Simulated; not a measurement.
A relaxed 1×1 slab of 3 planes, cut along (111) from a bcc crystal of one element, has a cell area of 16.07 Å² and a bulk spacing of 0.879 Å between its first planes. All-electron LAPW (LDA, scalar-relativistic, no spin polarisation) gives γ = 0.86 J/m², Φ = 4.66 eV and a change of the outer spacing of -69.1 %. The bcc structure needn't be the element's own.

Which element is it?

Si. Other candidates weren't computed, and some may come near.

Run times: 3 timed runs behind this (inputs of 3 atoms) needed 14 to 24 s of wall time each, on one thread of Intel Xeon Platinum 8259CL (Skylake/Cascade Lake). The hosts were shared, and the program was a development build.
